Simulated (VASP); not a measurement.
# La: kinetic-energy density

La, P6_3/mmc (no. 194), 2 atoms in the cell. PBE; PAW potentials La (PBE set).

## Input

INCAR:
```
SYSTEM = La
ALGO     = Normal         ! electronic algorithm
EDIFF    = 1E-7           ! SCF threshold, eV
ENCUT    = 520            ! plane-wave cutoff, eV
ISIF     = 2              ! what is computed and relaxed
ISMEAR   = 1              ! smearing method
LASPH    = .True.         ! aspherical terms in the spheres
LCHARG   = .True.         ! write CHGCAR
LREAL    = .False.        ! projectors in reciprocal space
LTAU     = .True.       
LWAVE    = .False.        ! write WAVECAR
NELM     = 100            ! most SCF steps
PREC     = Accurate       ! precision mode
SIGMA    = 0.1            ! smearing width, eV
```

KPOINTS:
```
k-points
0
Gamma
  7 7 4
```

POSCAR:
```
La
1.0
    3.7500000000      0.0000000000      0.0000000000
   -1.8750000000      3.2475952642      0.0000000000
    0.0000000000      0.0000000000      6.0700000000
La
2
Direct
    0.6666666667      0.3333333333      0.7500000000
    0.3333333333      0.6666666667      0.2500000000
```

Commands:
```
cat potpaw_PBE.64/La/POTCAR > POTCAR
mpirun -np 1 vasp_std > vasp.out
```

## Result

- Kinetic energy of the pseudo orbitals (eV): 542.47

VASP 6.6.1 took 37 s on 1 core (Intel Xeon Platinum 8488C (Sapphire Rapids)), a shared host.
